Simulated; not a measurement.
All numbers below come from DFT PBE, scalar-relativistic, plane waves, PAW, and for the lanthanide a 4f-in-core norm-conserving potential. Settings: cutoff 660 eV, Γ-centred meshes spaced at most about 0.3 Å⁻¹, and about 0.25 Å⁻¹ or finer for metals (2π included), Gaussian smearing. No spin polarisation.

These are static total energies at zero pressure.

Task: Which of these relaxed structures of PrHRh₃ is the lowest in energy?
1.

Space group P6_3/mcm (No. 193). a = 4.716 Å, b = 4.716 Å, c = 9.761 Å, α = 90.00°, β = 90.00°, γ = 120.00°
```tsv
atom	site	symmetry	x	y	z
Pr	2b	-3.m	0.0000	0.0000	0.0000
H	2a	-62m	0.0000	0.0000	0.2500
Rh	6g	m2m	0.6275	0.0000	0.2500
```

2.

Space group R3m:H (No. 160). a = 5.906 Å, b = 5.906 Å, c = 7.246 Å, α = 90.00°, β = 90.00°, γ = 120.00°
| atom | site | symmetry | x | y | z |
| --- | --- | --- | --- | --- | --- |
| Pr | 3a | 3m | 0.3333 | 0.6667 | 0.6615 |
| H | 3a | 3m | 0.3333 | 0.6667 | 0.2363 |
| Rh | 9b | .m | 0.4968 | 0.5032 | 0.9964 |

3.

Space group P4/mmm (No. 123). a = 3.519 Å, b = 3.519 Å, c = 6.141 Å, α = 90.00°, β = 90.00°, γ = 90.00°
```tsv
atom	site	symmetry	x	y	z
Pr	1d	4/mmm	0.5000	0.5000	0.5000
H	1b	4/mmm	0.0000	0.0000	0.5000
Rh	1c	4/mmm	0.5000	0.5000	0.0000
Rh	2g	4mm	0.0000	0.0000	0.7971
```

Result: 2. The next of these, cell 3, lies 128 meV/atom higher. Counting Pr or Rh atoms around H (for each partner element, those within 1.25 times its shortest distance or 1.15 times the sum of covalent radii, where it is the nearest in units of that sum or under 1.3): cell 2 has H 3; cell 3 has H 6; cell 1 has H 5. All come from invented guesses.

With hydrogen, zero-point motion can shift such differences by 10 meV/atom or more. Cells relaxed within their symmetry can be saddle points. Some types were kept out of the candidates beforehand, so the set may lack a known form.

The lanthanide is trivalent by construction, without f bands, f moments or other valences.
